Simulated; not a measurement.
## Two states of LiEu2V

```xyz
8
Lattice="1.9379 3.3566 0.0000 -3.8758 6.7132 0.0000 0.0000 0.0000 6.7513" Properties=species:S:1:pos:R:3 pbc="T T T"
V     0.0000    0.0000    0.0000
V    -1.9379    3.3566    0.0000
Eu   -0.0002    2.2378    1.5170
Eu   -1.9381    5.5944    1.5170
Eu    0.0002    4.4753    5.2343
Eu   -1.9377    7.8319    5.2343
Li    0.0000    0.0000    3.3757
Li   -1.9379    3.3566    3.3757
```

Level: r2SCAN; 500 eV; 6×3×3 Γ-centred mesh; fermi-dirac occupations (width 0.0118 eV); the program, fixed geometry.

State A: V1 up, V2 down, Eu3 up, Eu4 down, Eu5 up, Eu6 down (collinear spin). State B: V1 up, V2 down, Eu3 up, Eu4 up, Eu5 down, Eu6 down (collinear spin).

Problem. Compare the two self-consistent states.

Solution. State B is lower by 13.5 meV an atom at zero smearing.

| state | free energy (meV/atom) | largest moment in a small sphere (μB) | net moment (μB/cell) | gap on mesh (eV) | pressure (GPa) | largest force (eV/Å) |
| --- | --- | --- | --- | --- | --- | --- |
| A | 13.5 | 6.76 | 0.00 | metal | 13.9 | 1.16 |
| B | 0.0 | 6.80 | 0.00 | metal | 13.6 | 1.21 |

Origin: a known structure type with other elements, at an estimated volume, so it need not be a known compound. Caveats: the k mesh is coarse if the cell is a metal; atoms or cell far from equilibrium; f shells without a U or exact exchange are poorly placed.

Timing: of two timed runs behind this (inputs of 8 atoms), the shorter took 4.6 min of wall time and the longer 6.6 min, on 2 threads (processor not recorded). The program was a development build.
